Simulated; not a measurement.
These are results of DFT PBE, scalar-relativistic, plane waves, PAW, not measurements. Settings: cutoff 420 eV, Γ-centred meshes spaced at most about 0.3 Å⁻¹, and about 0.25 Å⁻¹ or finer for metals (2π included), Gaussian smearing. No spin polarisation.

Temperature and zero-point effects are left out.

Compare these two cells of Ti₂AlN₃, each relaxed at this level.

A.

```cif
data_structure
_symmetry_space_group_name_H-M 'Immm'
_symmetry_Int_Tables_number 71
_cell_length_a 2.9420
_cell_length_b 4.2065
_cell_length_c 8.9755
_cell_angle_alpha 90.000
_cell_angle_beta 90.000
_cell_angle_gamma 90.000
_cell_volume 111.08
loop_
_atom_site_label
_atom_site_type_symbol
_atom_site_symmetry_multiplicity
_atom_site_Wyckoff_symbol
_atom_site_fract_x
_atom_site_fract_y
_atom_site_fract_z
_atom_site_occupancy
Ti1 Ti 4 i 0.50000 0.50000 0.83321 1
Al1 Al 2 a 0.00000 0.00000 0.00000 1
N1 N 2 d 0.00000 0.50000 0.00000 1
N2 N 4 j 0.50000 0.00000 0.84524 1
```

B.

```cif
data_structure
_symmetry_space_group_name_H-M 'P3m1'
_symmetry_Int_Tables_number 156
_cell_length_a 3.1913
_cell_length_b 3.1913
_cell_length_c 7.9550
_cell_angle_alpha 90.000
_cell_angle_beta 90.000
_cell_angle_gamma 120.000
_cell_volume 70.16
loop_
_atom_site_label
_atom_site_type_symbol
_atom_site_symmetry_multiplicity
_atom_site_Wyckoff_symbol
_atom_site_fract_x
_atom_site_fract_y
_atom_site_fract_z
_atom_site_occupancy
Ti1 Ti 1 a 0.00000 0.00000 0.00144 1
Ti2 Ti 1 c 0.66667 0.33333 0.33648 1
Al1 Al 1 b 0.33333 0.66667 0.66282 1
N1 N 1 b 0.33333 0.66667 0.90562 1
N2 N 1 c 0.66667 0.33333 0.59261 1
N3 N 1 a 0.00000 0.00000 0.25103 1
```

Question: Which would you expect to be lower, and how large is the difference?

Answer: A is lower, by 142 meV/atom. A has Ti and Al ordered on rock salt sites, space group Immm (No. 71), 9.3 Å³/atom and no gap on its mesh; B has Ti and Al ordered on zinc blende sites, space group P3m1 (No. 156), 11.7 Å³/atom and no gap. Counting N atoms around Al and Ti (those within 1.25 times the shortest such distance or 1.15 times the sum of covalent radii, 1.27 where that leaves under three), A has Ti 6, Al 6 and B has Ti 4, Al 4. The denser one is the lower, and pressure would at first widen the difference. In A, Ti is surrounded by 6 N at 2.10–2.17 Å, 7 Ti at 2.94–2.99 Å and 5 Al at 2.97–2.99 Å; Al has 6 N at 2.02–2.10 Å, 2 Al at 2.94 Å and 10 Ti at 2.97–2.99 Å; N on a site of symmetry mmm is surrounded by 4 Ti at 2.10 Å and 2 Al at 2.10 Å; 1 more site not described. In B, Ti on its first site is surrounded by 4 N at 1.99 Å; Al has 4 N at 1.93 Å; around N on its first site lie 1 Al at 1.93 Å and 3 Ti at 1.99 Å; 3 more sites not described. Both come from invented guesses. The lowest form computed isn't among them: it has Ti and Al ordered on rock salt sites, space group P-3m1 (No. 164), 9.3 Å³/atom and lies 48 meV/atom below the best shown.

Cells relaxed within their symmetry can be saddle points. Some structure types and database cells were kept out of the candidates from the start, so a known form may be missing.
